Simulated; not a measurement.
## RbCl: changes ranked by their effect on the pressure

```
CELL_PARAMETERS angstrom
0.00000 3.34896 3.34896
3.34896 0.00000 3.34896
3.34896 3.34896 0.00000
ATOMIC_POSITIONS crystal
Rb 0.00000 0.00000 0.00000
Cl 0.50000 0.50000 0.50000
```

Atom numbers follow the list: Rb1, Cl2.

The structure comes from a relaxation in the same program, started in the rocksalt type, and has space group Fm-3m. Whether it is a known phase or the ground state wasn't checked.

Theory: DFT, PBE, all-electron LAPW, scalar-relativistic.

The runs use a Γ-centred 10×10×10 k mesh, Fermi–Dirac smearing of 0.05 eV, basis error target 1 meV/atom, no spin polarisation.

In this reference run the pressure is 0.0 GPa (positive in compression). Each change below is made alone, on the same k mesh, with fractional coordinates held unless an atom is moved; x, y and z are the Cartesian axes.

Q: Order the changes by the shift of the pressure, most negative first.
A. volume scaled by 0.975
B. spin-orbit coupling on
C. functional r2scan
D. functional pbesol
E. functional lda

A: E (-2.2 GPa), D (-1.0 GPa), C (-0.6 GPa), B (0.0 GPa), A (+0.4 GPa).

Run times: 6 timed runs behind this (inputs of 2 atoms) took 7 to 72 s of wall time each (median 9.5 s), on one thread of Arm Neoverse V1 (where recorded). Some hosts were shared, so the times are rough. The program was a development build.
